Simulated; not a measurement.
# A plane-wave run on SrLi2GeSe4

Input file of the program:

```yaml
crystal:
  lattice:
    - [-3.38425, 3.38425, 4.009679]
    - [3.38425, -3.38425, 4.009679]
    - [3.38425, 3.38425, -4.009679]
  atoms:
    - { symbol: Ge, position: [0.5, 0.5, 0.0] }
    - { symbol: Se, position: [0.14205, 0.53335, 0.0] }
    - { symbol: Se, position: [0.46665, 0.46665, 0.6087] }
    - { symbol: Se, position: [0.53335, 0.14205, 0.0] }
    - { symbol: Se, position: [0.85795, 0.85795, 0.3913] }
    - { symbol: Sr, position: [0.0, 0.0, 0.0] }
    - { symbol: Li, position: [0.75, 0.25, 0.5] }
    - { symbol: Li, position: [0.25, 0.75, 0.5] }
  symmetry: { tolerance: 0.0003 }
kpoints:
  mp_grid: { grid: [6, 6, 6], shift: [0, 0, 0] }
  band_path:
    path:
      - [0.0, 0.0, 0.0]
      - [0.0, 0.0, 0.5]
      - [0.25, 0.25, 0.25]
      - [0.0, 0.5, 0.0]
      - [0.0, 0.0, 0.0]
      - [0.5, 0.5, -0.5]
      - [0.42809252, 0.57190748, -0.42809252]
      - [-0.42809252, 0.42809252, 0.42809252]
      - [0.0, 0.0, 0.0]
      - [0.0, 0.0, 0.5]
      - [-0.35618503, 0.35618503, 0.5]
    npoints: 6
magnetization:
  spin_polarized: false
scf:
  occupations: { method: fermi_dirac }
  lower_state_search: "off"
  max_iter: 200
hamiltonian:
  pseudopotentials: { kind: paw }
  xc: r2scan
basis:
  ecutwfc: 500
  fft_grid_basis: typed
output:
  forces: true
  stress: true
  eigenvalues: true
  bader: true
  populations: true
  elf: true
  write_potential: true
  volumetric_format: npy
  dos:
    e_range: [-12, 8]
    de: 0.05
    projected: { site_lists: { Ge: [Ge], Li: [Li], Se: [Se], Sr: [Sr] } }
checkpoint:
  read: saved_state
```

The saved state is an earlier solution for the same cell, perhaps on another mesh. 

Excerpt of what it printed:

```
Pseudopotentials: kind: paw
Pseudopotential: Ge, paw, valence charge 14, recommended cutoff 500 eV (meta_gga), Ge.paw
Pseudopotential: Se, paw, valence charge 16, recommended cutoff 500 eV (meta_gga), Se.paw
Pseudopotential: Sr, paw, valence charge 10, recommended cutoff 500 eV (meta_gga), Sr.paw
Pseudopotential: Li, paw, valence charge 3, recommended cutoff 500 eV (meta_gga), Li.paw
Functional definition: r2SCAN
  exchange = r2scan_x(k0 = k0, k1 = k1, a1 = a1)
  correlation = r2scan_c
Crystal: 8 atoms, lattice volume = 183.694 Å³
Basis set: ecut = 500 eV, 4703 PW (Γ), exchange–correlation on 192×192×192 points (64 copies of the dense FFT grid, shifted against one another)
Bands: 57, of which v1, the nominal top of the filled ones, is band 47 counted from 1 (46 counted from 0)
Symmetry: 8 space group operations
Space group: I-42m (ITA 121), of the structure as read, at distance tolerance 1.7e-3 Å
k-points: 30 of 216 (time reversal used)
Initial density: read from a saved state, or passed on in memory by an earlier SCF of this step, an earlier step, the calling program or the single point that the run made first
Functional: x = r2scan, c = r2scan; τ floored in thin density (d = 2e-4 eV/Å³)
SCF iter   1: F=-30191.0680 eV  Δρ=6.64e-4  dr2=6.88e-4  dr2_τ=1.05e-4
SCF iter   2: F=-30191.0682 eV  Δρ=3.46e-4  dr2=1.72e-4  dr2_τ=1.56e-5
SCF iter   3: F=-30191.0683 eV  Δρ=7.08e-5  dr2=1.09e-5  dr2_τ=6.52e-7
SCF iter   4: F=-30191.0682 eV  Δρ=2.79e-5  dr2=1.56e-6  dr2_τ=4.14e-8
SCF iter   5: F=-30191.0682 eV  Δρ=6.31e-6  dr2=6.62e-8  dr2_τ=6.11e-9
Free energy (F): -30191.0682 eV
Harris-Foulkes:  -30191.0682 eV  (|F-HF|=1.40e-8)
Internal energy: -30191.0682 eV  (E = F + TS)
E sigma→0 (E₀):  -30191.0682 eV
Entropy (-TS):    0.0000 eV (-0.000 meV/atom)
Fermi energy:    7.3697 eV
--- Forces (eV/Å), atoms counted from 1 ---
  atom   1  Ge     0.0000     0.0000     0.0000
  atom   2  Se     0.5364    -0.5364    -0.5097
  atom   3  Se    -0.5364    -0.5364     0.5097
  atom   4  Se    -0.5364     0.5364    -0.5097
  atom   5  Se     0.5364     0.5364     0.5097
  atom   6  Sr     0.0000     0.0000     0.0000
  atom   7  Li     0.0000     0.0000     0.0000
  atom   8  Li     0.0000     0.0000     0.0000
--- Stress (GPa, compression-positive) ---
        4.2221       0.0000       0.0000
        0.0000       4.2221       0.0000
        0.0000       0.0000       3.6554
  P = ⅓ Tr σ = 4.0332 GPa (40.332 kbar)
--- Löwdin populations: 8 sites ---
  site symbol       q [e]
     0     Ge     13.4736
     1     Se     16.7437
     2     Se     16.7437
     3     Se     16.7437
     4     Se     16.7437
     5     Sr      8.3437
     6     Li      2.3695
     7     Li      2.3695
  spilling = 0.0050 (of n_electrons = 94.0000)
--- Bader charges: 8 sites ---
  site symbol  charge [e]  shift [e]
     0     Ge      1.1502     0.0048
     1     Se     -1.1145     0.0015
     2     Se     -1.1144     0.0015
     3     Se     -1.1144     0.0015
     4     Se     -1.1145     0.0015
     5     Sr      1.5402     0.0000
     6     Li      0.8837     0.0005
     7     Li      0.8837     0.0005
```

Total energies depend on the potentials used, so only differences within one code and one set of settings carry meaning.

Origin: a known structure type with other elements, at an estimated volume, so it need not be a known compound.

Time and hardware: the run behind this (8 atoms in its input) took 3.5 min of wall time on one thread (processor not recorded). The program was a development build.
